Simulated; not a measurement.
What BeAs3 must beat in the Be–As system

Computed with DFT PBE, scalar-relativistic, plane waves, PAW. Settings: cutoff 420 eV, Γ-centred meshes spaced at most about 0.3 Å⁻¹, and about 0.25 Å⁻¹ or finer for metals (2π included), Gaussian smearing. No spin polarisation.

The zero of energy is the elements' standard structures at the same level; no fitted shifts are applied.

These are static total energies at zero pressure. No dispersion correction is applied, so the spacing and binding between layers, chains or molecules are poorly described (BeAs Pmmn, BeAs3 P6_3/mmc). The reference form of As is held partly by dispersion forces, which this level lacks.

The table holds the lowest structure computed at each composition within 0.1 eV/atom of the hull, and the phase in question; other known phases may be missing.

| phase | form | source | x(As) | ΔE_f (eV/atom) |
| --- | --- | --- | --- | --- |
| Be | element | - | 0.0000 | 0.000 |
| Be3As2 | C2 | invented | 0.4000 | -0.066 |
| BeAs | Pmmn | invented | 0.5000 | 0.023 |
| BeAs3 | P6_3/mmc | invented | 0.7500 | ? |
| As | element | - | 1.0000 | -0.001 |

The lowest database cell of As (-0.001) lies slightly below the reference, hence the non-zero entry.

Problem. Below what formation energy would BeAs3 be stable against the other rows?

Solution. The lowest mixture at x = 0.7500 joins Be3As2 (x = 0.4000) and As (x = 1.0000). The lever rule gives a share t = (0.7500 − 0.4000)/(1.0000 − 0.4000) = 0.583 of the atoms in As, so the tie line stands at -0.066 + 0.583 × (-0.001 − (-0.066)) = -0.028 eV/atom.

Problem. Does it get there?

Solution. The cell (P6_3/mmc; a = 8.210 Å, c = 3.592 Å) has 0.203 eV/atom, 231 meV/atom above the line. So it would part into Be3As2 and As at 0 K.
